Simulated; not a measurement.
All numbers below come from DFT PBE, scalar-relativistic, plane waves, PAW. Settings: cutoff 420 eV, Γ-centred meshes spaced at most about 0.3 Å⁻¹, and about 0.25 Å⁻¹ or finer for metals (2π included), Gaussian smearing. No spin polarisation in the final relaxations.

Temperature and zero-point effects are left out. All come from trial cells, and lower structures may exist.

Question: These unrelaxed guesses for Zr₃AlN₄ are each relaxed within their symmetry. Order them by the energy at which they end, lowest first.
A.

```xyz
8
Lattice="3.3029 0.0000 0.0000 -1.6514 2.8604 0.0000 0.0000 0.0000 11.3787" Properties=species:S:1:pos:R:3 pbc="T T T"
Zr    0.0000    1.9069    8.5340
Zr    0.0000    1.9069    2.8447
Zr    1.6514    0.9535    5.6893
Al    1.6514    0.9535    0.0000
N     0.0000    0.0000    7.1117
N     0.0000    0.0000    1.4223
N     0.0000    0.0000    9.9563
N     0.0000    0.0000    4.2670
```

B.

```xyz
8
Lattice="-2.3774 2.3774 4.7548 2.3774 -2.3774 4.7548 2.3774 2.3774 -4.7548" Properties=species:S:1:pos:R:3 pbc="T T T"
Zr    2.3774    0.0000    2.3774
Zr    0.0000    2.3774    2.3774
Zr    0.0000    0.0000    0.0000
Al    0.0000    0.0000    4.7548
N     0.0000    2.3774    0.0000
N     2.3774    0.0000    0.0000
N     0.0000    0.0000    2.3774
N     0.0000    0.0000    7.1322
```

C.

```xyz
8
Lattice="3.3622 0.0000 0.0000 0.0000 3.3622 0.0000 0.0000 0.0000 9.5096" Properties=species:S:1:pos:R:3 pbc="T T T"
Zr    0.0000    0.0000    7.1322
Zr    1.6811    1.6811    0.0000
Zr    0.0000    0.0000    2.3774
Al    1.6811    1.6811    4.7548
N     1.6811    0.0000    8.3209
N     0.0000    1.6811    1.1887
N     1.6811    0.0000    3.5661
N     0.0000    1.6811    5.9435
```

D.

```xyz
8
Lattice="4.7548 0.0000 0.0000 0.0000 4.7548 0.0000 0.0000 0.0000 4.7548" Properties=species:S:1:pos:R:3 pbc="T T T"
Zr    2.3774    0.0000    2.3774
Zr    0.0000    2.3774    2.3774
Zr    2.3774    2.3774    0.0000
Al    0.0000    0.0000    0.0000
N     2.3774    2.3774    2.3774
N     0.0000    2.3774    0.0000
N     2.3774    0.0000    0.0000
N     0.0000    0.0000    2.3774
```

Answer: B (ends in I4/mmm, 0 meV/atom), D (ends in Pm-3m, 71 meV/atom), A (ends in P-6m2, 110 meV/atom), C (ends in P-4m2, 208 meV/atom).

Cells relaxed within their symmetry can be saddle points. Some candidate types were left out of the draw beforehand, so a known form may be missing.

Time and hardware: 4 of the runs behind this (PBE cell relaxation; inputs of 8 atoms) took 33 s to 3 min of wall time each, on one thread of Arm Neoverse V1. Launch command: `dft run input.yaml --threads 1 --pin off --max-ram 2560MiB --backend cpu --events-out ev --progress --plain --runs-dir out`. The hosts were shared, so the times are rough. The program was a development build.
